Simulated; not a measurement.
## Notes on RbLaS2

```
S La Rb
1.0
     4.31944    0.00000    0.00000
    -2.15972    3.74075    0.00000
    -2.15972    1.24692    7.40280
S La Rb
2 1 1
Direct
  0.23718 0.76282 0.71154
  0.76282 0.23718 0.28846
  0.50000 0.50000 0.50000
  0.00000 0.00000 0.00000
```

The numbers come from plane-wave PAW DFT: r2SCAN, no spin polarisation, 500 eV, 7×7×7 Γ-centred k points, fermi-dirac occupations (width 0.1 eV). Nothing was relaxed.

Metal or insulator? Give the gap.

The gap is 2.88 eV, indirect (the least direct gap found is 3.07 eV).

Which atom feels the largest force, and which way?

The largest is on S1 (and as large on other atoms): 0.50 eV/Å, components (0.00, 0.00, -0.50). It makes 58° with the line to a nearest neighbour, La3 at 2.94 Å.

Is the cell too large or too small?

The pressure is 0.5 GPa (compression positive), so with the atoms held at these fractions the cell is close to zero pressure. The principal stresses 0.1, 0.1, 1.2 GPa differ, so its shape would change too.

Which orbitals make up the band edges?

Within 0.7 eV of the edges, the states project mainly on S p (88 %) below the gap and on La d (65 %) and La f (15 %) above it.

What is the formation energy?

-2.17 eV an atom against the elements' usual phases (free molecules for gases, crystals otherwise, with no correction for O₂ or N₂), so it is bound against them; other compounds may still compete. Relaxing would lower it.

What do density and ELF say about some of the short contacts?

S–La at 2.94 Å: least valence density 0.26 e/Å³ and ELF 0.22 there. S–Rb at 3.28 Å: least valence density 0.09 e/Å³ and ELF 0.05 there, a closed-shell (ionic or weak) contact. Both are smooth PAW fields, read partly inside the augmentation spheres.

Give the Bader charges.

Bader charges in e: Rb +0.79, La +1.94, S -1.36. In the mean La gives up most and S takes most.

Origin: a known structure type with other elements, at an estimated volume, so it need not be a known compound. Caveats: f levels without a U or exact exchange are poorly placed.

The run behind this (4 atoms in its input) took 33 s (wall time) on one thread (processor not recorded). The program was a development build.
